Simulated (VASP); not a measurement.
# ZnSnN2 (Pmc2_1) in VASP: band structure with PBE

Aim: the band structure of ZnSnN2 with PBE.

Everything below comes from runs of VASP 6.6.1. Logs are shortened: lines on timing, memory, paths and dates and some standing lists are left out, and cuts for length are marked.

## Step 1: The crystal as given

Symmetry: Pmc2_1, No. 26, orthorhombic system. The conventional cell has a = 3.409 Å, b = 5.892 Å, c = 5.541 Å, α = 90.00°, β = 90.00°, γ = 90.00°. Zn (site symmetry m) has 4 N at 2.06 to 2.08 Å as nearest neighbours. Sn (site symmetry m) is surrounded by 4 N at 2.09 to 2.10 Å. Around N (site symmetry m) lie 2 Zn at 2.06 to 2.08 Å and 2 Sn at 2.09 Å. N (site symmetry m) has 2 Zn at 2.07 Å and 2 Sn at 2.10 Å as nearest neighbours.

The cell was built by a generator and needn't be a form met in nature.

## Step 2: Band structure, PBE

INCAR reads:

```
SYSTEM = ZnSnN2
PREC     = Accurate       ! precision mode
ENCUT    = 520            ! plane-wave cutoff, eV
EDIFF    = 1E-7           ! SCF threshold, eV
ISMEAR   = 0              ! smearing method
SIGMA    = 0.1            ! smearing width, eV
LREAL    = .False.        ! projectors in reciprocal space
LASPH    = .True.         ! aspherical terms in the spheres
NELM     = 60             ! most SCF steps
ALGO     = Normal         ! electronic algorithm
ISIF     = 2              ! what is computed and relaxed
LWAVE    = .False.        ! write WAVECAR
LCHARG   = .False.        ! write CHGCAR
GGA      = PE             ! functional
NBANDS   = 46             ! bands
KPAR     = 4
```

KPOINTS reads:

```
Automatic mesh
0
Gamma
  10 6 6
  0 0 0
```

POSCAR reads:

```
ZnSnN2
1.0
    3.4090800000      0.0000000000      0.0000000000
    0.0000000000      5.8915800000      0.0000000000
    0.0000000000      0.0000000000      5.5414200000
Zn Sn N
2 2 4
Direct
    0.0000000000      0.1679380000      0.4986160000
    0.0000000000      0.8320620000      0.9986160000
    0.5000000000      0.3286100000      0.9999220000
    0.5000000000      0.6713900000      0.4999220000
    0.0000000000      0.1611040000      0.8732090000
    0.5000000000      0.3337580000      0.3784300000
    0.5000000000      0.6662420000      0.8784300000
    0.0000000000      0.8388960000      0.3732090000
```

KPOINTS_OPT reads:

```
path GXSYGZURTZ,YT,UX,SR
10
line-mode
reciprocal
 0.0000000000  0.0000000000  0.0000000000  G
-0.5000000000  0.0000000000  0.0000000000  X

-0.5000000000  0.0000000000  0.0000000000  X
-0.5000000000  0.0000000000 -0.5000000000  S

-0.5000000000  0.0000000000 -0.5000000000  S
 0.0000000000  0.0000000000 -0.5000000000  Y

 0.0000000000  0.0000000000 -0.5000000000  Y
 0.0000000000  0.0000000000  0.0000000000  G

 0.0000000000  0.0000000000  0.0000000000  G
 0.0000000000 -0.5000000000  0.0000000000  Z

 0.0000000000 -0.5000000000  0.0000000000  Z
-0.5000000000 -0.5000000000  0.0000000000  U

-0.5000000000 -0.5000000000  0.0000000000  U
-0.5000000000 -0.5000000000 -0.5000000000  R

-0.5000000000 -0.5000000000 -0.5000000000  R
 0.0000000000 -0.5000000000 -0.5000000000  T

 0.0000000000 -0.5000000000 -0.5000000000  T
 0.0000000000 -0.5000000000  0.0000000000  Z

 0.0000000000  0.0000000000 -0.5000000000  Y
 0.0000000000 -0.5000000000 -0.5000000000  T

-0.5000000000 -0.5000000000  0.0000000000  U
-0.5000000000  0.0000000000  0.0000000000  X

-0.5000000000  0.0000000000 -0.5000000000  S
-0.5000000000 -0.5000000000 -0.5000000000  R
```

Potentials or basis: VASP PAW PBE potentials, release 64 (Zn, Sn_d, N).

Run with:

```bash
$ cat potpaw_PBE.64/Zn/POTCAR potpaw_PBE.64/Sn_d/POTCAR potpaw_PBE.64/N/POTCAR > POTCAR
$ mpirun -np 4 vasp_std > vasp.out
```

OUTCAR:

```text
SYSTEM = ZnSnN2
   PREC = Accurate
   ENCUT = 520
   EDIFF = 1E-7
   ISMEAR = 0
   LREAL = .False.
   LASPH = .True.
   NELM = 60
   ISIF = 2
   GGA = PE

 ion  position               nearest neighbor table
   1  0.000  0.168  0.499-   8 2.06   6 2.07   6 2.07   5 2.08   3 3.38   3 3.38   4 3.39   4 3.39
                             3 3.39   3 3.39
   2  0.000  0.832  0.999-   5 2.06   7 2.07   7 2.07   8 2.08   4 3.38   4 3.38   3 3.39   3 3.39
                             4 3.39   4 3.39
   3  0.500  0.329  1.000-   5 2.09   5 2.09   6 2.10   7 2.10   1 3.38   1 3.38   2 3.39   2 3.39
                             1 3.39   1 3.39   4 3.43   4 3.43
   4  0.500  0.671  0.500-   8 2.09   8 2.09   7 2.10   6 2.10   2 3.38   2 3.38   1 3.39   1 3.39
                             2 3.39   2 3.39   3 3.43   3 3.43
   5  0.000  0.161  0.873-   2 2.06   1 2.08   3 2.09   3 2.09
   6  0.500  0.334  0.378-   1 2.07   1 2.07   3 2.10   4 2.10
   7  0.500  0.666  0.878-   2 2.07   2 2.07   4 2.10   3 2.10
   8  0.000  0.839  0.373-   1 2.06   2 2.08   4 2.09   4 2.09

  LATTYP: Found a simple orthorhombic cell.
 ALAT       =     3.4090800000
 B/A-ratio  =     1.6254884016
 C/A-ratio  =     1.7282023302

  Lattice vectors:

 A1 = (  -3.4090800000,   0.0000000000,   0.0000000000)
 A2 = (   0.0000000000,   0.0000000000,   5.5414200000)
 A3 = (   0.0000000000,   5.8915800000,   0.0000000000)

Analysis of symmetry for initial positions (statically):
=====================================================================
 Subroutine PRICEL returns:
 Original cell was already a primitive cell.

 Routine SETGRP: Setting up the symmetry group for a
 simple orthorhombic supercell.

 Subroutine GETGRP returns: Found  4 space group operations
 (whereof  2 operations were pure point group operations)
 out of a pool of  8 trial point group operations.

The static configuration has the point symmetry C_1h.
 The point group associated with its full space group is C_2v.

Analysis of symmetry for dynamics (positions and initial velocities):
=====================================================================
 Subroutine PRICEL returns:
 Original cell was already a primitive cell.

 Routine SETGRP: Setting up the symmetry group for a
 simple orthorhombic supercell.

 Subroutine GETGRP returns: Found  4 space group operations
 (whereof  2 operations were pure point group operations)
 out of a pool of  8 trial point group operations.

The dynamic configuration has the point symmetry C_1h.
 The point group associated with its full space group is C_2v.

[... 118 lines left out ...]
   POTIM  = 0.5000    time-step for ionic-motion
   TEBEG  =    0.0;   TEEND  =   0.0 temperature during run
   PSTRESS=    0.0 pullay stress
   NELECT =      72.0000    total number of electrons
   NUPDOWN=      -1.0000    fix difference up-down
   EMIN   =  10.00;   EMAX   =-10.00  energy-range for DOS
   EFERMI =   0.00;   METHOD = LEGACY
   ISMEAR =     0;   SIGMA  =   0.10  broadening in eV -4-tet -1-fermi 0-gaus
   EFERMI_NEDOS =   21; number of points for ismear=-14 and -15
   IALGO  =     38    algorithm
   IMIX   =      4    mixing-type and parameters
     AMIX     =   0.40;   BMIX     =  1.00
     AMIX_MAG =   1.60;   BMIX_MAG =  1.00
  volume/ion in A,a.u.               =      13.91        93.89
  Fermi-wavevector in a.u.,A,eV,Ry     =   1.415867  2.675600 27.275301  2.004678
  Thomas-Fermi vector in A             =   2.537260
   LORBIT       =      0    0 simple, 1 ext, 2 COOP (PROOUT), +10 PAW based schemes
   GGA     = PE    functional components
   LHFCALC =     F    Hartree Fock is set to
   AEXX    =    0.0000 exact exchange contribution
   IVDW    =     0    specifies the selected vdW correction
   LEPSILON=     F    determine dielectric tensor
   LRPA    =     F    only Hartree local field effects (RPA)
 non-spin polarized calculation
 Gauss-broadening in eV      SIGMA  =   0.10
  energy-cutoff  :      520.00
  volume of cell :      111.30
 maximum number of plane-waves:      3020
 NGX is ok and might be reduce to    28
   NGX = 13   NGY = 21   NGZ = 21

 number of electron      72.0000002 magnetization

 Free energy of the ion-electron system (eV)
  ---------------------------------------------------
  ext. energy  EPLUGINS =         0.00000000
  ---------------------------------------------------
  free energy    TOTEN  =       -42.86367470 eV

  energy without entropy =      -42.86306198  energy(sigma->0) =      -42.86336834

 E-fermi :   5.1504     XC(G=0): -10.9072

 val. band max:        5.1308633327   @ k =   0.0000   0.0000   0.0000
 cond. band min:       5.9558259173   @ k =   0.0000   0.1667   0.0000
 fundamental gap:      0.8249625846
 Fermi energy:         5.1504259660

 k-point     1 :       0.0000    0.0000    0.0000
  band No.  band energies     occupation
      1     -15.9773      2.00000
      2     -15.9403      2.00000
      3     -15.8881      2.00000
      4     -15.7490      2.00000
      5     -15.7481      2.00000
      6     -15.7449      2.00000
[... 1165 lines left out ...]
     45      13.2162      0.00000
     46      14.3084      0.00000

 [... further k-points ...]

------------------------ aborting loop because EDIFF is reached ----------------------------------------

  FORCE on cell =-STRESS in cart. coord.  units (eV):
  Direction    XX          YY          ZZ          XY          YZ          ZX
  --------------------------------------------------------------------------------------
  -------------------------------------------------------------------------------------
  Total        0.0068184      0.0137492      0.0105772      0.0000000      0.0000000      0.0000000
  in kB        0.0981526      0.1979238      0.1522613      0.0000000      0.0000000      0.0000000
  external PRESSURE =       0.1494459 kB  Pullay stress =       0.0000000 kB

 VOLUME and BASIS-vectors are now :
 -----------------------------------------------------------------------------
  energy-cutoff  :      520.00
  volume of cell :      111.30
      direct lattice vectors                 reciprocal lattice vectors
     3.409080000  0.000000000  0.000000000     0.293334272  0.000000000  0.000000000
     0.000000000  5.891580000  0.000000000     0.000000000  0.169733756  0.000000000
     0.000000000  0.000000000  5.541420000     0.000000000  0.000000000  0.180459160

 POSITION                                       TOTAL-FORCE (eV/Angst)
 -----------------------------------------------------------------------------------
      0.00000      0.98942      2.76304         0.000000     -0.002310     -0.000890
      0.00000      4.90216      5.53375         0.000000      0.002310     -0.000890
      1.70454      1.93603      5.54099         0.000000     -0.001161      0.000104
      1.70454      3.95555      2.77028         0.000000      0.001161      0.000104
      0.00000      0.94916      4.83882         0.000000     -0.002288     -0.000046
      1.70454      1.96636      2.09704         0.000000      0.001163      0.000832
      1.70454      3.92522      4.86775         0.000000     -0.001163      0.000832
      0.00000      4.94242      2.06811         0.000000      0.002288     -0.000046
 -----------------------------------------------------------------------------------
    total drift:                                0.000000      0.000000      0.000872

  FREE ENERGIE OF THE ION-ELECTRON SYSTEM (eV)
  ---------------------------------------------------
  free  energy   TOTEN  =       -42.8636746971 eV

  energy  without entropy=      -42.8630619773  energy(sigma->0) =      -42.86336834
```

Wall time 2 min (4 MPI ranks of Intel Xeon 6975P-C (Granite Rapids), shared host); peak memory 0.7 GiB.

Results:

```yaml
Free_energy: -42.8637 eV
Pressure: 0.0 GPa
Band_gap_along_the_path: none (metal or under the smearing width)
```

Forces on the atoms (eV/Å):
```
Zn   0.000 -0.002 -0.001
Zn   0.000  0.002 -0.001
Sn   0.000 -0.001  0.000
Sn   0.000  0.001  0.000
N    0.000 -0.002  0.000
N    0.000  0.001  0.001
N    0.000 -0.001  0.001
N    0.000  0.002  0.000
```

Levels at the corners of the path, in eV from the Fermi level:
| point | band 33 | band 34 | band 35 | band 36 | band 37 | band 38 | band 39 | band 40 |
| --- | --- | --- | --- | --- | --- | --- | --- | --- |
| Γ | -0.48 | -0.18 | -0.10 | -0.06 | -0.02 | 2.37 | 4.17 | 4.49 |
| X | -2.25 | -2.14 | -1.61 | -1.32 | 3.78 | 4.71 | 4.87 | 5.32 |
| X | -2.25 | -2.14 | -1.61 | -1.32 | 3.78 | 4.71 | 4.87 | 5.32 |
| S | -2.13 | -2.13 | -1.12 | -1.12 | 3.98 | 3.98 | 4.68 | 4.68 |
| S | -2.13 | -2.13 | -1.12 | -1.12 | 3.98 | 3.98 | 4.68 | 4.68 |
| Y | -0.52 | -0.52 | -0.42 | -0.42 | 2.17 | 2.17 | 3.40 | 3.40 |
| Y | -0.52 | -0.52 | -0.42 | -0.42 | 2.17 | 2.17 | 3.40 | 3.40 |
| Γ | -0.48 | -0.18 | -0.10 | -0.06 | -0.02 | 2.37 | 4.17 | 4.49 |
| Γ | -0.48 | -0.18 | -0.10 | -0.06 | -0.02 | 2.37 | 4.17 | 4.49 |
| Z | -0.88 | -0.65 | -0.53 | -0.31 | 2.14 | 2.44 | 4.50 | 5.01 |
| Z | -0.88 | -0.65 | -0.53 | -0.31 | 2.14 | 2.44 | 4.50 | 5.01 |
| U | -2.23 | -1.59 | -1.34 | -0.71 | 3.11 | 3.92 | 4.33 | 4.49 |
| U | -2.23 | -1.59 | -1.34 | -0.71 | 3.11 | 3.92 | 4.33 | 4.49 |
| R | -1.63 | -1.63 | -1.22 | -1.22 | 3.00 | 3.00 | 3.56 | 3.56 |
| R | -1.63 | -1.63 | -1.22 | -1.22 | 3.00 | 3.00 | 3.56 | 3.56 |
| T | -1.65 | -1.65 | -0.74 | -0.74 | 2.97 | 2.97 | 3.88 | 3.88 |
| T | -1.65 | -1.65 | -0.74 | -0.74 | 2.97 | 2.97 | 3.88 | 3.88 |
| Z | -0.88 | -0.65 | -0.53 | -0.31 | 2.14 | 2.44 | 4.50 | 5.01 |
| Y | -0.52 | -0.52 | -0.42 | -0.42 | 2.17 | 2.17 | 3.40 | 3.40 |
| T | -1.65 | -1.65 | -0.74 | -0.74 | 2.97 | 2.97 | 3.88 | 3.88 |
| U | -2.23 | -1.59 | -1.34 | -0.71 | 3.11 | 3.92 | 4.33 | 4.49 |
| X | -2.25 | -2.14 | -1.61 | -1.32 | 3.78 | 4.71 | 4.87 | 5.32 |
| S | -2.13 | -2.13 | -1.12 | -1.12 | 3.98 | 3.98 | 4.68 | 4.68 |
| R | -1.63 | -1.63 | -1.22 | -1.22 | 3.00 | 3.00 | 3.56 | 3.56 |

Caveat: spin-orbit coupling is left out, which moves the levels of the heavy elements.
